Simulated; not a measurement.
# LaTe (WC type): other levels of theory at one geometry

One table from this session's results is given with a row withheld; the runs are named, their logs left out.

Computed with an electronic-structure code (DFT at several levels, plane waves, PAW, unless a step's input says otherwise).

1 further run of the same task is left out (set aside as unsound or not needed). Runs told in other sessions of the task aren't counted.

## The starting structure

Symmetry: P-6m2, No. 187, hexagonal system. Conventional cell: a = 4.340 Å, b = 4.340 Å, c = 4.218 Å, α = 90.00°, β = 90.00°, γ = 120.00°. La (site symmetry -6m2) has 6 Te at 3.28 Å in its first shell of neighbours. Te (site symmetry -6m2) has 6 La at 3.28 Å in its first shell of neighbours.

Structure file:

```
La Te
1.0
     4.34045    0.00000    0.00000
    -2.17023    3.75894    0.00000
     0.00000    0.00000    4.21791
La Te
1 1
Direct
  0.00000 0.00000 0.00000
  0.66667 0.33333 0.50000
```

An earlier run at PBE left this cell at 34.409 Å³/atom and 0.03 GPa (10×10×8 mesh), metallic.

Levels to run: PBE+SOC; r²SCAN; PBEsol; LDA; HSE06. Hardware: 2 threads of Arm Neoverse V1, shared host.

The first run:

input.yaml reads:

```yaml
crystal:
  lattice:
    - [4.340453793, 0.0, 0.0]
    - [-2.1702268965, 3.7589432487, 0.0]
    - [0.0, 0.0, 4.2179057045]
  atoms:
    - { symbol: La, position: [0.0, 0.0, 0.0] }
    - { symbol: Te, position: [0.6666666667, 0.3333333333, 0.5] }
basis:
  ecutwfc: 420
  ecutrho_ratio: 4
kpoints:
  mp_grid: { grid: [10, 10, 8] }
hamiltonian:
  xc: pbe
scf:
  occupations: { method: gaussian, width: 0.05 }
output:
  forces: true
  stress: true
  eigenvalues: true
  populations: true
  hubbard: { sites: [{ species: La, l: f }] }
  dos: { projected: true, de: 0.02 }
  write_density: true
  write_potential: true
  elf: true
  volumetric_format: npy
magnetization:
  noncollinear: true
  spin_orbit: true
```

Command:

```
> dft run input.yaml --threads 2 --pin off --max-ram 2662MiB --backend cpu --events-out ev --progress --plain --runs-dir out
```

Among the steps run: PBE+SOC; r²SCAN; PBEsol; LDA; HSE06.

One of the session's tables, all rows but one given; the rest of the session is left out.

| level | pressure (GPa) |
| --- | --- |
| PBE | 0.0 |
| LDA | -3.7 |
| PBEsol | ? |
| PBE+SOC | 0.0 |
| r²SCAN | 0.3 |
| HSE06 | -0.7 |

Estimate the missing values for PBEsol.

The run gave: pressure (GPa): -2.4. In the column «pressure (GPa)» it lies between LDA (-3.7) and HSE06 (-0.7).

The pressure runs from -3.7 GPa (LDA) to 0.3 GPa (r²SCAN); a negative pressure means that level wants a smaller cell, a positive one a larger cell. Total energies of different levels have different zeros and can't be compared.

Limits of these values: Warnings in the runs' records: stress exchange threshold loose, stress scf threshold loose, filled band counts differ across k points.

Wall time of the runs with 2 atoms in the input: LDA single point, 7 s; PBEsol single point, 7.1 s; r2SCAN single point, 17 s; PBE single point, 32 s; PBE single point with spin-orbit coupling, 45 s; HSE06 single point, 80 s. They ran on 2 threads of Arm Neoverse V1. The times give a sense of scale, and aren't a controlled comparison. The machines were shared with other jobs. The program was a development build.
